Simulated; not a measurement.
An input (plane waves, PAW) for YbSi₂ (MoSi2-type structure) that has something wrong with it:

```yaml
crystal:
  lattice:
    - [-1.6793433391, 1.6793433391, 5.0232299776]
    - [1.6793433391, -1.6793433391, 5.0232299776]
    - [1.6793433391, 1.6793433391, -5.0232299776]
  atoms:
    - { symbol: Yb, position: [0.0, 0.0, 0.0] }
    - { symbol: Si, position: [0.2963898967, 0.2963898967, 0.0] }
    - { symbol: Si, position: [0.7036101033, 0.7036101033, 0.0] }
basis:
  ecutwfc: 420
  ecutrho_ratio: 4
kpoints:
  mp_grid: { grid: [14, 14, 14] }
hamiltonian:
  xc: pbe
scf:
  occupations: { method: gaussian, width: 0.05 }
  max_iter: 50
output:
  forces: true
  stress: true
magnetization:
  spin_polarized: many
```

Launched as:
```sh
dft run input.yaml --threads 2 --pin off --max-ram 2662MiB --backend cpu --events-out ev --progress --plain --runs-dir out
```

Problem. What is wrong with it?

Solution. A value of the wrong type. Against the sound input: magnetization.spin_polarized: "many" (the cap on iterations is only a precaution).

What the program printed:

```
Error: YAML parse error: error: line 24 column 19: invalid boolean (strict mode expects true/false)
  --> <input>:24:19
   |
```

The input was refused before any iteration. Run time: 0.02 s on 2 threads of Arm Neoverse V2, with other jobs on the host, peak memory 0.021 GiB. The run before the change (PBE, 420 eV, 14×14×14 mesh) gave:

| run | P (GPa) | gap on the mesh (eV) | cell moment (μB) | largest force component (eV/Å) |
| --- | --- | --- | --- | --- |
| sound | 0.0 | metal | – | 0.000 |

This is a trial structure made by placing the elements on a prototype's sites, so it needn't be the stable form.

Of that run: Without a U the 4f levels of Yb lie too near the Fermi level, so their share of the states there, and what hangs on it, is overstated. Spin polarisation wasn't allowed in this run, so with an open shell this may not be the ground state.
